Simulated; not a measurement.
Theory: DFT PBE, scalar-relativistic, plane waves, PAW. All cells share a 420 eV cutoff and Γ-centred k meshes spaced at most about 0.3 Å⁻¹ (about 0.25 or finer for metals, 2π included). No spin polarisation in the final relaxations.

Each of these unrelaxed guesses is relaxed in cell and atoms within its symmetry. A guess keeps its type if space group and coordination stay and the shape of the cell changes little (axis ratios within about 15 %, angles within 6°); the volume may change.

1. Al2P

```cif
data_structure
_symmetry_space_group_name_H-M 'P-1'
_symmetry_Int_Tables_number 2
_cell_length_a 3.6309
_cell_length_b 4.3614
_cell_length_c 5.4302
_cell_angle_alpha 70.408
_cell_angle_beta 78.951
_cell_angle_gamma 86.466
_cell_volume 79.51
loop_
_atom_site_label
_atom_site_type_symbol
_atom_site_symmetry_multiplicity
_atom_site_Wyckoff_symbol
_atom_site_fract_x
_atom_site_fract_y
_atom_site_fract_z
_atom_site_occupancy
Al1 Al 2 i 0.28051 0.28177 0.81850 1
Al2 Al 2 i 0.79353 0.52227 0.67176 1
P1 P 2 i 0.87163 0.98032 0.75437 1
```

2. Si

```cif
data_structure
_symmetry_space_group_name_H-M 'P-4c2'
_symmetry_Int_Tables_number 116
_cell_length_a 3.9649
_cell_length_b 3.9649
_cell_length_c 9.5138
_cell_angle_alpha 90.000
_cell_angle_beta 90.000
_cell_angle_gamma 90.000
_cell_volume 149.56
loop_
_atom_site_label
_atom_site_type_symbol
_atom_site_symmetry_multiplicity
_atom_site_Wyckoff_symbol
_atom_site_fract_x
_atom_site_fract_y
_atom_site_fract_z
_atom_site_occupancy
Si1 Si 2 d 0.50000 0.50000 0.00000 1
Si2 Si 8 j 0.14224 0.74533 0.63978 1
```

3. LiF

```cif
data_structure
_symmetry_space_group_name_H-M 'I4_1md'
_symmetry_Int_Tables_number 109
_cell_length_a 2.9265
_cell_length_b 2.9265
_cell_length_c 10.1376
_cell_angle_alpha 90.000
_cell_angle_beta 90.000
_cell_angle_gamma 90.000
_cell_volume 86.82
loop_
_atom_site_label
_atom_site_type_symbol
_atom_site_symmetry_multiplicity
_atom_site_Wyckoff_symbol
_atom_site_fract_x
_atom_site_fract_y
_atom_site_fract_z
_atom_site_occupancy
Li1 Li 4 a 0.50000 0.50000 0.08333 1
F1 F 4 a 0.50000 0.50000 0.91667 1
```

4. Ge

```cif
data_structure
_symmetry_space_group_name_H-M 'Pnma'
_symmetry_Int_Tables_number 62
_cell_length_a 7.7490
_cell_length_b 3.5857
_cell_length_c 4.5018
_cell_angle_alpha 90.000
_cell_angle_beta 90.000
_cell_angle_gamma 90.000
_cell_volume 125.09
loop_
_atom_site_label
_atom_site_type_symbol
_atom_site_symmetry_multiplicity
_atom_site_Wyckoff_symbol
_atom_site_fract_x
_atom_site_fract_y
_atom_site_fract_z
_atom_site_occupancy
Ge1 Ge 4 c 0.15428 0.25000 0.53118 1
Ge2 Ge 4 c 0.05650 0.75000 0.84995 1
```

Question: Which keep their type?

Answer: Guesses 2, 3 and 4 keep their type.

| guess | kept | start group | end group | V start (Å³/atom) | V end | b/a and c/a, end over start | nearest neighbours start | nearest neighbours end |
| --- | --- | --- | --- | --- | --- | --- | --- | --- |
| 1 | no | P-1 | P-1 | 13.3 | 18.7 | 1.20, 0.99 | Al 4/5, P 5 | Al 4, P 5 |
| 2 | yes | P-4c2 | P-4c2 | 15.0 | 18.6 | 1.00, 1.11 | Si 4 | Si 4 |
| 3 | yes | I4_1md | I4_1md | 10.9 | 13.5 | 1.00, 0.98 | F 3, Li 3 | F 3, Li 3 |
| 4 | yes | Pnma | Pnma | 15.6 | 21.6 | 0.98, 1.05 | Ge 4/6 | Ge 4/6 |

Neighbours count within 15 % of an atom's shortest distance; end groups are read at 0.02 Å (0.05 Å in metals).

Cells relaxed within their symmetry can be saddle points; a later kick test found a lower structure for LiF I4_1md.

In counts of neighbours, a slash parts the counts of unlike sites.

Timing: 4 of the runs behind this (PBE cell relaxation; inputs of 4 to 10 atoms) took 25 s to 16 min of wall time each, on one thread of various Arm Neoverse and Intel Xeon processors. Launch command: `dft run input.yaml --threads 1 --pin off --max-ram 2560MiB --backend cpu --events-out ev --progress --plain --runs-dir out`. The hosts were shared, so the times are rough. The program was a development build.
